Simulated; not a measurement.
The cell below belongs to a search over invented structures; it isn't taken from experiment.

Input and command of a plane-wave DFT calculation:

```yaml
crystal:
  lattice:
    - [5.2050026648, 0.0, 0.0089999095]
    - [0.0, 3.7417338575, 0.0]
    - [-0.042520052, 0.0, 6.306852677]
  atoms:
    - { symbol: Zn, position: [0.3283482337, 0.6624219682, 0.000945838] }
    - { symbol: Zn, position: [0.4975828582, 0.9246537319, 0.3642929334] }
    - { symbol: Zn, position: [0.6716517663, 0.1624219682, 0.999054162] }
    - { symbol: Zn, position: [0.5024171418, 0.4246537319, 0.6357070666] }
    - { symbol: Cl, position: [0.0013449986, 0.4126978301, 0.2290663045] }
    - { symbol: Cl, position: [0.9986550014, 0.9126978301, 0.7709336955] }
basis:
  ecutwfc: 420
kpoints:
  mp_grid: { grid: [6, 8, 6] }
hamiltonian:
  xc: pbe
scf:
  occupations: { method: gaussian, width: 0.1 }
output:
  forces: true
  stress: true
  eigenvalues: true
relax:
  adjacent_minimum: "off"
  f_tol: 0.01
  max_steps: 30
  cell: { stress_tol: 0.1, fix: [volume] }
```

```bash
dft run input.yaml --threads 1 --pin off --max-ram 2560MiB --backend cpu --events-out ev --progress --plain --runs-dir out
```

Processor: Arm Neoverse V1, 1 thread, on a host shared with other jobs.

How long does it run, and how much memory does it take?

About 4.5 min, peak memory 0.59 GiB. It solves 38 bands at 100 k points (after reduction by symmetry) with about 2397 plane waves, in 32 SCF iterations over 5 ionic steps.
